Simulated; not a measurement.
This HfTi₂O₆ structure is the end of a relaxation. The cell was found from a structure generator's guess, not taken from experiment.

All numbers below come from an electronic-structure code, DFT PBE, scalar-relativistic, plane waves, PAW. Cutoff 420 eV, Γ-centred mesh, Gaussian smearing, no spin polarisation.

```
Hf Ti O
1.0
     5.17687   -2.90495    0.00000
     5.17687    2.90495    0.00000
    -0.01046    0.00000    6.47618
Hf Ti O
1 2 6
Direct
  0.49867 0.50133 0.00000
  0.00057 0.49937 0.33762
  0.50063 0.99943 0.66238
  0.79945 0.42282 0.17511
  0.78398 0.77906 0.50234
  0.42050 0.80193 0.82531
  0.57718 0.20055 0.82489
  0.22094 0.21602 0.49766
  0.19807 0.57950 0.17469
```

The zero of energy is the elements' standard structures at the same level (O₂ as a molecule); no fitted shifts are applied.

(1) Find its symmetry and describe it.

(2) What is its formation energy per atom?

(3) Is it a metal?

Results:

(1) C2 (No. 5). Conventional cell: a = 10.354 Å, b = 5.810 Å, c = 6.476 Å, β = 90.1°. Hf is surrounded by 4 O at 1.95 Å and 4 Ti at 3.68–3.69 Å; Ti has 4 O at 1.82 Å, 2 Ti at 3.59 Å and 2 Hf at 3.68–3.69 Å; O on its first site has 1 Ti at 1.82 Å and 1 Hf at 1.95 Å; O on its second site has 2 Ti at 1.82 Å; 1 more site not described.

(2) −3.081 eV/atom. It lies below the elements, which doesn't yet make it stable against other compounds or structures.

(3) No, the gap on the 6×6×4 mesh is 3.71 eV.

The last run used a 6×6×4 mesh (in the run's order of axes) for its 9-atom cell and Gaussian smearing of 0.02 eV. Spin–orbit coupling, which can matter for Hf, is left out. Kohn–Sham gaps at this level usually fall short of measured ones. A structure relaxed within its symmetry needn't be a true minimum.

Wall times with 9 atoms in the input, where recorded: PBE single point, 56 s; PBE cell relaxation (2 runs), 5.8 to 17 min each. They ran on 4 threads of Intel Xeon at 2.5 GHz (Skylake/Cascade Lake). Launch command: `dft run input.yaml --threads 4 --pin off --max-ram 8192MiB --backend cpu --events-out ev --progress --plain --runs-dir out`. Each time covers all that its run computed. The hosts were shared, so the times are rough. The program was a development build.
